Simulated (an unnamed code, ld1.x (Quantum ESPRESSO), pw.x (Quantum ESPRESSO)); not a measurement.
Re (Z = 75): does the TM potential hold in the solid?

```
Element                 : Re (Z = 75)
Generator               : ld1.x (Quantum ESPRESSO) 7.5
Type                    : norm-conserving Troullier–Martins (Kleinman–Bylander form)
Functional              : PBE
Relativity              : scalar-relativistic
Frozen core             : [Xe] 4f14
Valence charge          : 7
Reference configuration : 5d4 6s0 6p0 (charge +3)
Partial waves           : 6s (bound, empty): rc 1.85 bohr; 5d (bound): rc 2.10 bohr; 5f channel at 0.05 Ry: rc 2.30 bohr; 6p (bound, empty): rc 2.45 bohr
Local potential         : the p channel
Core correction         : none
```

Crystal test: fcc Re in pw.x 7.5, no spin, 14³ k-points, Fermi–Dirac smearing 0.01 Ry, cutoffs 50/200 Ry. The reference is all-electron LAPW (unnamed code) with the same functional, mesh and smearing; V0 and B0 come from Birch–Murnaghan fits to the pressures at five volumes. Errors are pseudo minus all-electron; Δ is the rms difference of the E(V) curves that follow from these fits, minima aligned, over ±6 % about the mean V0. Mesh and smearing are coarse, so the numbers serve the comparison and aren't converged zero-temperature values; the lattice is a test structure that the element need not adopt.

All-electron: a0 = 3.916 Å (V0 = 15.01 Å³/atom), B0 = 359.1 GPa.

**Question.** How far does the potential miss the all-electron equation of state?

**Answer.** mean pressure error (GPa): -22.25. The pressure does not cross zero within the volumes sampled, so no fit is given. This is a poor potential for the solid. Note: ghost state, extra bound levels that the all-electron valence spectrum of the same l lacks: s at -26.3 eV. A true bound ghost makes a file unfit for plane-wave use. Atomic configuration tests: 4 of 7 tests not solved or not reliable.

```tsv
V (Å³/atom)	P all-electron (GPa)	P pseudo (GPa)
14.246	21.20	-2.22
14.621	10.13	-12.74
14.996	0.45	-21.82
15.371	-8.00	-29.65
15.746	-15.36	-36.38
```

**Question.** At the middle volume, how do free energy and pressure move when the wave cutoff is lowered (ecutrho kept at four times it)?

**Answer.**

| cutoff (Ry) | shift of F (meV/atom) | shift of P (GPa) |
| --- | --- | --- |
| 22 | +2357.7 | -104.22 |
| 30 | +179.7 | -10.12 |
| 40 | +10.5 | -0.61 |

The run at the middle volume (104 k-points, 9 iterations) took about 8.9 s on one core of a shared host (Neoverse-V1, 32 threads, 247 GiB, load 22).
